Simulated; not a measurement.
Theory: DFT PBE, scalar-relativistic, plane waves, PAW. The final run on the 9-atom cell used 420 eV, a Γ-centred 6×6×4 mesh, 0.02 eV smearing and no spin polarisation.

The zero of energy is the elements' standard structures at the same level (O₂ as a molecule); no fitted shifts are applied. The references include grey tin.

Q: Give a relaxed trial structure of a monoclinic wide-gap insulator with formula Ti₂SnO₆, with a gap near 3.6 eV, a formation energy near −2.44 eV/atom and a density near 2.87 g/cm³, in a cell of 9 atoms.

A: Ti₂SnO₆, space group C2 (No. 5). Ti has 4 O at 1.81–1.83 Å; Sn has 4 O at 1.96 Å; O on its first site is surrounded by 1 Ti at 1.81 Å and 1 Sn at 1.96 Å; around O on its second site lie 1 Ti at 1.82 Å and 1 Sn at 1.96 Å; 1 more site not described.

```cif
data_structure
_symmetry_space_group_name_H-M 'P 1'
_symmetry_Int_Tables_number 1
_cell_length_a 5.7766
_cell_length_b 5.7766
_cell_length_c 6.2986
_cell_angle_alpha 90.572
_cell_angle_beta 90.572
_cell_angle_gamma 58.815
_cell_volume 179.80
loop_
_atom_site_label
_atom_site_type_symbol
_atom_site_fract_x
_atom_site_fract_y
_atom_site_fract_z
_atom_site_occupancy
Ti1 Ti 0.00090 0.52915 0.33635 1
Ti2 Ti 0.47085 0.99910 0.66365 1
Sn1 Sn 0.52536 0.47464 0.00000 1
O1 O 0.58645 0.13932 0.86883 1
O2 O 0.24963 0.59216 0.22001 1
O3 O 0.16550 0.26721 0.53867 1
O4 O 0.73279 0.83450 0.46133 1
O5 O 0.86068 0.41355 0.13117 1
O6 O 0.40784 0.75037 0.77999 1
```

The volume per atom is 19.98 Å³. The density is 2.87 g/cm³, the energy over the elements is −2.437 eV/atom and the gap on the 6×6×4 mesh of the 9-atom cell is 3.55 eV.

The cell was found from a structure generator's guess, not taken from experiment. The answer needn't be unique; the calculation gave this one.

Kohn–Sham gaps at this level usually fall short of measured ones. Symmetry constrained the relaxation, so the result can be a saddle point.

Wall-clock times with 9 atoms in the input, where recorded: PBE single point, 25 s; PBE cell relaxation (2 runs), 73 s to 5.7 min each. They ran on 4 threads of Arm Neoverse V2. Launch command: `dft run input.yaml --threads 4 --pin off --max-ram 8192MiB --backend cpu --events-out ev --progress --plain --runs-dir out`. Each time covers all that its run computed. The hosts were shared, and the program was a development build.
